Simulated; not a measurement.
# LaAs in the CsCl-type structure

Level of theory: DFT, PBE, scalar-relativistic, no spin polarisation; plane waves to 420 eV with PAW datasets, 10×10×10 k-mesh, Gaussian smearing of 0.05 eV; PAW files: the program's generated set soft_2.

```yaml
crystal:
  lattice:
    - [3.74500, 0.00000, 0.00000]
    - [0.00000, 3.74500, 0.00000]
    - [0.00000, 0.00000, 3.74500]
  atoms:
    - { symbol: La, position: [0.00000, 0.00000, 0.00000] }
    - { symbol: As, position: [0.50000, 0.50000, 0.50000] }
```

This is a trial structure; measured cells of the compound in the Crystallography Open Database are in space group Fm-3m (rock salt).

Cell and atoms are those of this level's equilibrium.

Path: Γ–X–M–Γ–R–X | R–M, with Γ = (0.000, 0.000, 0.000), X = (0.000, 0.500, 0.000), M = (0.500, 0.500, 0.000), R = (0.500, 0.500, 0.500) in reciprocal vectors of the calculation's cell.

Question: Is it a metal or an insulator, and if it has a gap, where are the band edges on this path?

Answer: A metal: bands cross the Fermi level.

Levels between -5 and 3 eV from the Fermi level at the path's named points:
```tsv
point	below E_F (eV)	above E_F (eV)
Γ	-0.74 -0.74	0.16 0.16 0.16 2.00 2.00 2.00 2.25 2.84 2.84 2.84
X	-4.12 -0.86 -0.86	0.16 1.51 1.87 2.01 2.01 2.13 2.35 2.35
M	-1.91 -1.91 -0.01	0.36 1.93 1.93 2.19 2.19 2.29 2.29 2.35 2.37 2.40
R	-3.83 -3.83 -3.83	2.01 2.01 2.01 2.29 2.29 2.29 2.35
```

Formal charges La³⁺, As³⁻ balance and leave closed shells on every ion, yet the run finds no gap: the anions' valence bands overlap the cations' empty bands by 0.4 eV on the mesh. A better functional would shrink the overlap, but with one this large it would likely leave a semimetal or metal.

These numbers lack spin–orbit coupling. A displaced or strained copy of the relaxed cell lay 0.7 meV/atom lower, so on this mesh the structure isn't a minimum; in a metal a finer mesh can change so small a difference.

Time and hardware: of two timed runs behind this (PBE single point; inputs of 2 atoms), the shorter took 4.2 s of wall time and the longer 8.8 s, on 2 threads of Arm Neoverse V2. Launch command: `dft run input.yaml --threads 2 --pin off --max-ram 2662MiB --backend cpu --events-out ev --progress --plain --runs-dir out`. The hosts were shared, and the program was a development build.
